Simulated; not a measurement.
# How far is PAW off for LaBi?

```yaml
crystal:
  lattice:
    - [0.00000, 3.32976, 3.32976]
    - [3.32976, 0.00000, 3.32976]
    - [3.32976, 3.32976, 0.00000]
  atoms:
    - { symbol: La, position: [0.00000, 0.00000, 0.00000] }
    - { symbol: Bi, position: [0.50000, 0.50000, 0.50000] }
```

Atoms are numbered in the order listed.

The conventional cell has a = 6.660 Å, b = 6.660 Å, c = 6.660 Å, α = 90.00°, β = 90.00°, γ = 90.00°. Around La (atom 1) lie 6 Bi at 3.33 Å. Bi (atom 2) is surrounded by 6 La at 3.33 Å.

The structure comes from a relaxation in the same program, started in the rocksalt type, and has space group Fm-3m. Whether it is a known phase or the ground state wasn't checked.

Spin–orbit coupling is left out, though it moves levels of the heavy atoms by tenths of an eV or more.

All numbers are computed: DFT, PBE, PAW with the program's default frozen-core files, scalar-relativistic; DFT, PBE, all-electron PAW with datasets made for the crystal, scalar-relativistic; DFT, PBE, all-electron LAPW, scalar-relativistic.

For PAW: a Γ-centred 11×11×11 k mesh, Fermi–Dirac smearing of 0.05 eV, cutoff 420 eV, no spin polarisation. The crystal-made all-electron datasets (AE datasets) take a cutoff of 260 eV at this cell. LAPW targets a basis error of 1 meV/atom. The runs share mesh, smearing and spin set-up. Plane-wave (PAW) pressures include the program's estimate of the Pulay term.

Stress and pressure are positive in compression.

Levels count from the Fermi level.

| quantity | PAW | AE datasets | LAPW |
| --- | --- | --- | --- |
| pressure (GPa) | 0.02 | 0.04 | 0.04 |
| highest filled level at Γ (eV) | -10.389 | -10.390 | -10.390 |
| lowest empty level at Γ (eV) | 0.178 | 0.180 | 0.180 |
| highest filled level at X (eV) | -0.212 | -0.213 | -0.213 |
| lowest empty level at X (eV) | ? | 1.748 | 1.748 |
| highest filled level at L (eV) | -1.615 | -1.617 | -1.617 |
| lowest empty level at L (eV) | ? | 1.544 | 1.544 |

Question: What belongs in the row "lowest empty level at L (eV)", column "PAW"?

Answer: 1.532.

Question: Give the missing entry: row "lowest empty level at X (eV)", column "PAW".

Answer: 1.733.

Cost: 3 timed runs behind this (inputs of 2 atoms) needed 12 to 16 s of wall time each, on one thread of Intel Xeon 6975P-C (Granite Rapids). Launch command: `dft run input.yaml --threads 1 --pin off --max-ram 2048MiB --backend cpu --events-out ev --progress --plain --runs-dir out`. The hosts were shared, so the times are rough. The program was a development build.
